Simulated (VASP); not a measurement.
Runs of VASP 6.6.1 on DyTe. Symmetry: Pm-3m, No. 221, cubic system. The conventional cell has a = 3.693 Å, b = 3.693 Å, c = 3.693 Å, α = 90.00°, β = 90.00°, γ = 90.00°. Around Dy (site symmetry m-3m) lie 8 Te at 3.20 Å. Around Te (site symmetry m-3m) lie 8 Dy at 3.20 Å. The cell comes from a database or a generator and needn't be the stable form of this composition.

```csv
level,spin,U,fixed moment (μB),gap on the mesh (eV),pressure (GPa),moment (μB)
PBEsol+U,"collinear, ferromagnetic start",Dy f U = 7 eV,4,-,8.2,4.00
PBE+U,"collinear, ferromagnetic start",Dy f U = 4 eV,-,none,9.9,4.32
PBEsol+U,off,Dy f U = 7 eV,-,none,8.0,-
PBEsol+U,"collinear, ferromagnetic start",Dy f U = 8 eV,-,none,8.7,4.27
PBEsol+U,"collinear, random start",Dy f U = 7 eV,-,none,(b),4.32
PBEsol+U,"collinear, zero start",Dy f U = 8 eV,-,none,6.7,0.18
PBEsol+U,"collinear, ferromagnetic start",Dy f U = 8 eV,4,-,(a),4.00
PBEsol+U,"collinear, ferromagnetic start",Dy f U = 7 eV,-,none,8.0,4.32
```

Alike in all rows: task single point; potentials or basis VASP PAW PBE potentials, release 64 (Dy, Te); cell as given; k mesh 5 × 5 × 5; cutoff (eV) 520; smearing gaussian 0.05 eV.

Problem. Fill in the values left out.

Solution. (a) 9.1; (b) 7.9.

Caveats: the magnetic or orbital state may not be the lowest (some runs); the PAW data sets were made with another functional, which shifts forces and pressure a little (some runs); spin-orbit coupling is left out, which moves the levels of the heavy elements (some runs); the total moment is fixed, so each spin has its own Fermi level (some runs); U without spin polarisation on a metal has little footing (some runs).

A k mesh can miss the band edges, and the runs leave out spin-orbit coupling on Dy, Te.

A gap of «none» marks a metal or a gap under the smearing width.

Wall times with 2 atoms in the input: PBE+U single point, 60 s; PBEsol+U single point (7 runs), 43 s to 2 min each. They ran on one MPI rank of Intel Xeon Platinum 8259CL (Skylake/Cascade Lake). Launch command: `mpirun -np 1 vasp_std > vasp.out`. This isn't a like-for-like benchmark. The hosts were shared with other jobs, which can slow a run.
